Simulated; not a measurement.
## Mg₅ZnS₆ and its competing phases

Method: DFT PBE, scalar-relativistic, plane waves, PAW. All cells share a 420 eV cutoff and Γ-centred k meshes spaced at most about 0.3 Å⁻¹ (2π included). No spin polarisation.

Energies over the elements count from the elements' standard structures at the same level, with no fitted energy shifts.

These are static total energies at zero pressure. The reference form of S is held partly by dispersion forces, which this level lacks.

The competitors are the elements and 17 reference phases of this chemical system (from databases or known types, among them Mg15Zn, Mg2Zn, Mg2Zn11, Mg3Zn, Mg5Zn, MgS, MgS2, MgS3), relaxed at the same level; some compounds that the Crystallography Open Database lists (Mg21Zn25, Mg4Zn7) aren't among them, so the margin is a lower bound.

The candidate was reached from: Mg and Zn ordered on rock salt sites.

```cif
data_structure
_symmetry_space_group_name_H-M 'P4/mmm'
_symmetry_Int_Tables_number 123
_cell_length_a 3.6845
_cell_length_b 3.6845
_cell_length_c 15.6282
_cell_angle_alpha 90.000
_cell_angle_beta 90.000
_cell_angle_gamma 90.000
_cell_volume 212.16
loop_
_atom_site_label
_atom_site_type_symbol
_atom_site_symmetry_multiplicity
_atom_site_Wyckoff_symbol
_atom_site_fract_x
_atom_site_fract_y
_atom_site_fract_z
_atom_site_occupancy
Mg1 Mg 2 h 0.50000 0.50000 0.16435 1
Mg2 Mg 2 g 0.00000 0.00000 0.33237 1
Mg3 Mg 1 d 0.50000 0.50000 0.50000 1
Zn1 Zn 1 a 0.00000 0.00000 0.00000 1
S1 S 2 g 0.00000 0.00000 0.16375 1
S2 S 2 h 0.50000 0.50000 0.33232 1
S3 S 1 b 0.00000 0.00000 0.50000 1
S4 S 1 c 0.50000 0.50000 0.00000 1
```

Question: Into what would it decompose?

Answer: Its formation energy is -1.283 eV/atom. The lowest competing mixture at this composition is this:

```csv
phase,space group,source,share of atoms,ΔE_f (eV/atom)
MgS,Fm-3m (No. 225),textbook type,0.8333,-1.444
ZnS,F-43m (No. 216),COD,0.1667,-0.822
```

The mixture lies at -1.340 eV/atom, and the candidate lies at least 57 meV/atom above it. The candidate matches no cell in the subsets of the Crystallography Open Database and the Materials Project at hand. Whether it is a true minimum wasn't tested by phonons.
